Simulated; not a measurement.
Structure: a 12-atom cell of MgCd₃F₈ built on the fluorite structure (relaxed group Cmmm), at its r2SCAN minimum. It is orthorhombic, Cmmm (No. 65); a = 7.400 Å, b = 10.589 Å, c = 3.768 Å in the conventional setting, 12.30 Å³ an atom. Around Cd lie 8 F at 2.30–2.34 Å; around F lie 2 Mg at 2.25 Å and 2 Cd at 2.33 Å; around F lie 4 Cd at 2.28–2.30 Å; around Cd lie 8 F at 2.28–2.33 Å; around F lie 1 Mg at 2.16 Å and 3 Cd at 2.33–2.34 Å; around Mg lie 8 F at 2.16–2.25 Å.

4 runs of the program on this cell differ in the functional (and in the settings that go with it). Levels are in eV from each run's valence top; v1 is the last filled band, c1 the first empty one.

Run A, mean stress +1.5 GPa (compression positive):

| point | v2 | v1 | c1 | c2 |
| --- | --- | --- | --- | --- |
| Γ | -0.31 | -0.23 | 5.40 | 9.51 |
| Y | -0.49 | -0.19 | 7.42 | 7.62 |
| C₀ | -0.53 | -0.22 | 7.48 | 7.67 |
| Z | -0.48 | 0.00 | 8.90 | 9.17 |

Run B, mean stress 0.0 GPa (compression positive):

| point | v2 | v1 | c1 | c2 |
| --- | --- | --- | --- | --- |
| Γ | -0.30 | -0.22 | 4.00 | 8.01 |
| Y | -0.48 | -0.18 | 5.97 | 6.18 |
| C₀ | -0.51 | -0.22 | 6.03 | 6.22 |
| Z | -0.47 | 0.00 | 7.41 | 7.67 |

Run C, mean stress +5.4 GPa (compression positive):

| point | v2 | v1 | c1 | c2 |
| --- | --- | --- | --- | --- |
| Γ | -0.28 | -0.21 | 3.31 | 7.18 |
| Y | -0.46 | -0.18 | 5.29 | 5.46 |
| C₀ | -0.49 | -0.21 | 5.34 | 5.53 |
| Z | -0.45 | 0.00 | 6.64 | 6.92 |

Run D, mean stress +1.3 GPa (compression positive):

| point | v2 | v1 | c1 | c2 |
| --- | --- | --- | --- | --- |
| Γ | -0.31 | -0.22 | 6.16 | 10.30 |
| Y | -0.49 | -0.19 | 8.19 | 8.39 |
| C₀ | -0.53 | -0.22 | 8.25 | 8.44 |
| Z | -0.48 | 0.00 | 9.68 | 9.95 |

Question: Match the runs to PBE, r2SCAN, HSE06, PBE0.

Answer: A is HSE06, B is r2SCAN, C is PBE, D is PBE0. In order of the gap: PBE 3.31, r2SCAN 4.00, HSE06 5.40, PBE0 6.16 eV. The stress vanishes for r2SCAN, which relaxed the cell.

The calculation is spin-unpolarised, and the structure need not be a phase that has been made.

Spin-orbit coupling is left out.

The stress of a hybrid is loosely converged in these runs.

The meshes of the hybrids are coarse, so their gaps aren't converged to the digits shown.

Wall time of the runs with 12 atoms in the input: r2SCAN single point, 3.9 s; PBE band structure, 5.7 s; r2SCAN relaxation, 7.4 s; PBE relaxation, 11 s; HSE06 single point, 74 s; PBE0 single point, 79 s. They ran on one NVIDIA H100 GPU, with 2 threads of AMD EPYC 7R13 (Zen 3). The times give a sense of scale, and aren't a controlled comparison. The hosts were shared, and the program was a development build.
